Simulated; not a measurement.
**Cutoff convergence: TaC**

System: TaC (rock salt type, first atom moved by 0.06 Å along [111]), 2 atoms in the cell.

```xyz
2
Lattice="0.0000 2.2400 2.2400 2.2400 0.0000 2.2400 2.2400 2.2400 0.0000" Properties=species:S:1:pos:R:3 pbc="T T T"
Ta    0.0346    0.0346    0.0346
C     2.2400    2.2400    2.2400
```

The calculation used HSE06, plane waves, PAW datasets (generated soft set 1) in a development build.

Exchange singularity: Wigner-Seitz; k-mesh 4×4×4 Γ-centred; Fermi–Dirac smearing of 0.1 eV; no spin polarisation; no spin–orbit coupling.

| cutoff (eV) | E − E(top) (meV/atom) | pressure at fixed basis (GPa) | corrected pressure (GPa) | rms force change (meV/Å) |
| --- | --- | --- | --- | --- |
| 280 | 125.9 | -15.89 | -4.26 | 0.3 |
| 300 | 66.9 | -11.05 | -4.46 | 2.8 |
| 320 | 32.1 | -8.03 | -4.89 | 3.6 |
| 340 | 18.2 | -6.80 | -5.05 | 0.4 |
| 380 | 5.3 | -5.67 | -5.08 | 3.3 |
| 420 | 1.4 | -5.28 | -5.10 | 0.2 |
| 480 | 0.3 | -5.13 | -5.11 | 0.2 |
| 560 | 0.0 | -5.14 | -5.12 | 0.0 |

Against the 560 eV run, total energies lie within 1 meV/atom from 480 eV on. Forces lie within 10 meV/Å (rms) from 280 eV on. The pressure at a fixed basis moves by -10.75 GPa at 280 eV.

The k-mesh is coarse, so these values belong to this mesh and can lie far from the converged ones.

Of two of the runs behind this (inputs of 2 atoms), the shorter took 7.8 s of wall time and the longer 9.5 s, on one thread (processor not recorded). Launch command: `dft run input.yaml --threads 1`. The hosts were shared, so the times are rough.
